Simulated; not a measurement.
**Structures of PbS₃: which is lowest?**

Plane-wave DFT with scalar-relativistic PAW potentials, cutoff 420 eV, Γ-centred meshes chosen by cell and gap, Gaussian smearing with energies taken to zero width. Every cell was relaxed (cell and atoms) in a run of its own, within the symmetry of its start. Functional: PBE.

Relaxed structures (starts from databases or built by putting these elements on another compound's sites):
A. I4/mmm, 4 atoms in the computed cell, a = 3.763 Å, c = 13.397 Å; sites (symmetry × multiplicity) Pb 4/mmm × 2, S -4m2 × 4 + 4/mmm × 2; start: built
B. Pm-3n, 8 atoms in the computed cell, a = 5.508 Å; sites (symmetry × multiplicity) Pb m-3. × 2, S -4m.2 × 6; start: built
C. Fm-3m, 4 atoms in the computed cell, a = 6.878 Å; sites (symmetry × multiplicity) Pb m-3m × 4, S -43m × 8 + m-3m × 4; start: built

Rank them by energy. Could pressure change the order?

```csv
structure,group,E − E(lowest) (meV/atom),V (Å³/atom),gap on mesh (eV)
A,I4/mmm,0.0,23.71,0.00
B,Pm-3n,190,20.89,0.00
C,Fm-3m,222,20.33,0.00
```

A is lowest, 190 meV/atom under B. C is denser by 3.38 Å³/atom, so pressure favours it: ΔE/ΔV, with ΔE in eV and 1 eV/Å³ = 160.2 GPa, gives about 11 GPa for equal enthalpy if both cells were rigid, a rough figure since the two compress differently. Without a dispersion term the weakly bound lowest cell is too large, so ΔV and this pressure are artefacts in part: a slight pressure closes the gap between layers first. Other structures may lie lower than all of these, and vibrations aren't counted.

Spin-orbit coupling is left out, which matters for the bands of heavy elements. For Tl, Pb and Bi spin-orbit coupling shifts energies too.

Cost: 3 timed runs behind this (PBE cell relaxation; inputs of 4 to 8 atoms) took 29 s to 2.9 min of wall time each, on one thread of Intel Xeon Platinum 8488C (Sapphire Rapids). Launch command: `dft run input.yaml --threads 1 --pin off --max-ram 2560MiB --backend cpu --events-out ev --progress --plain --runs-dir out`. The hosts were shared, and the program was a development build.
